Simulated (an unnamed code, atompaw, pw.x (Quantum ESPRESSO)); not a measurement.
**Equation-of-state test of one PAW (atompaw) potential (samarium (Sm))**

- Element: samarium
- Generator: atompaw 4.2.0.5
- Type: PAW
- Functional: PBEsol
- Relativity: scalar-relativistic
- Frozen core: [Kr] 4d10
- Valence charge: 16
- Reference configuration: 4f6 5s2 5p6 5d0 6s1 6p1
- Partial waves: 5s (bound): rc 2.26 bohr; 6s (bound): rc 2.70 bohr; 5p (bound): rc 2.30 bohr; 6p (bound): rc 2.66 bohr; 5d (bound, empty): rc 2.70 bohr; 5d channel at 4.4 Ry: rc 2.70 bohr; 4f (bound): rc 1.48 bohr; 4f channel at 0.35 Ry: rc 1.48 bohr
- Local potential: troulliermartins scheme with l = 4 at 1 Ry, radius 2.08 bohr
- Core correction: smooth core density matched at 1.36 bohr
- Augmentation charge: sinc compensation charge, radius 2.48 bohr; PAW radius 2.70 bohr; waves and projectors: modrrkj vanderbiltortho

Crystal test: sc Sm in pw.x 7.5, no spin, 13³ k-points, Fermi–Dirac smearing 0.01 Ry, cutoffs 145/900 Ry. The reference is all-electron LAPW (unnamed code) with the same functional, mesh and smearing; V0 and B0 come from Birch–Murnaghan fits to the pressures at five volumes. Errors are pseudo minus all-electron; Δ is the rms difference of the E(V) curves that follow from these fits, minima aligned, over ±6 % about the mean V0. Mesh and smearing are coarse, so the numbers serve the comparison and aren't converged zero-temperature values; the lattice is a test structure that the element need not adopt. Spin polarisation and strong correlation are left out, which matters for this element.

```csv
V (Å³/atom),P all-electron (GPa),P pseudo (GPa)
15.514,6.65,-14054.41
15.922,2.75,-15430.27
16.330,-0.49,-15802.84
16.738,-3.20,-13939.91
17.146,-5.41,-12898.92
```

All-electron: a0 = 2.534 Å (V0 = 16.26 Å³/atom), B0 = 121.4 GPa.

Pseudopotential: converged, but broken (pressure over 100 GPa off). The pressure does not cross zero within the volumes sampled, so no fit is given. The largest radius (2.70 bohr) exceeds half the bond length (2.40 bohr), so the spheres overlap, which is one possible source of error among others. The pseudo pressure rises with volume over part of the range, a mechanical instability. A pressure error of this size marks a broken potential; the numbers have no physical meaning.

Q: At the middle volume, how do free energy and pressure move when the wave cutoff is lowered (ecutrho held at 900 Ry)?

A:

| cutoff (Ry) | shift of F (meV/atom) | shift of P (GPa) |
| --- | --- | --- |
| 65 | +172160059.2 | -3702299.85 |
| 87 | +12469913.8 | -1171141.47 |
| 116 | +87771.0 | -11997.44 |

The 8 pw.x runs together took about 15 min on one core of a shared server CPU.
